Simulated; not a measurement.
Trial structure of ScAl2, not yet relaxed:

```
CELL_PARAMETERS angstrom
-1.43066 1.43066 6.06979
1.43066 -1.43066 6.06979
1.43066 1.43066 -6.06979
ATOMIC_POSITIONS crystal
Sc 0.00000 0.00000 0.00000
Al 0.66667 0.66667 0.00000
Al 0.33333 0.33333 0.00000
```

Level of theory: DFT PBE, scalar-relativistic, plane waves, PAW. Plane waves to 420 eV, a k mesh through Γ of 8×8×8 on the computed 3-atom cell and Gaussian smearing (0.10 eV); no spin polarisation.

Energies over the elements count from the elements' standard structures at the same level, with no fitted energy shifts.

Problem. What does a single point on this coarse mesh give?

Solution. The pressure is 10.8 GPa (the mean over three directions, positive in compression), the largest force is 0.83 eV/Å, and the energy is −0.15 eV/atom against the elements. The shortest distance is 2.86 Å.

Problem. Is it a good guess?

Solution. A fair one: relaxing gains about 0.10 eV/atom (the start's value is from the coarse mesh, so the gain is rough) in 13 ionic steps and ends at −0.25 eV/atom on the finer mesh. The symmetry stays I4/mmm (No. 139). The volume per atom grows by 12.2 %, from 16.6 to 18.6 Å³. The shortest distance goes from 2.86 Å (Sc–Al, Al–Al and Sc–Sc) to 2.77 Å (Al–Al). The ratio c/a of the conventional cell changes by a factor of 0.85. Conventional cell: a = 3.140 Å, c = 11.304 Å. Around Sc lie 8 Al at 2.99 Å, 4 Sc at 3.14 Å and 2 Al at 3.66 Å; Al has 4 Al at 2.77 Å, 4 Sc at 2.99 Å, 4 Al at 3.14 Å and 1 Sc at 3.66 Å.

The last run used collinear spin, a 20×20×20 mesh for its 3-atom cell and Gaussian smearing of 0.10 eV. The magnetic state reached may not be the lowest. The relaxation can't lower the symmetry of the start, and the grade says only how near the guess is to its own end. Symmetry constrained the relaxation, so the result can be a saddle point. Another cell of ScAl2 relaxed alike but without spin, in Cmcm, lies 68 meV/atom lower, so this cell isn't the stable form at this level.

Wall times, where recorded: PBE single point (2 runs, 3 atoms), 3.9 to 17 s each; PBE cell relaxation (3 runs, 3 to 6 atoms), 41 s to 15 min each. They ran on one thread of Intel Xeon at 2.5 GHz (Skylake/Cascade Lake). Launch command: `dft run input.yaml --threads 1 --pin off --max-ram 2560MiB --backend cpu --events-out ev --progress --plain --runs-dir out`. Each time covers all that its run computed. The hosts were shared, and the program was a development build.
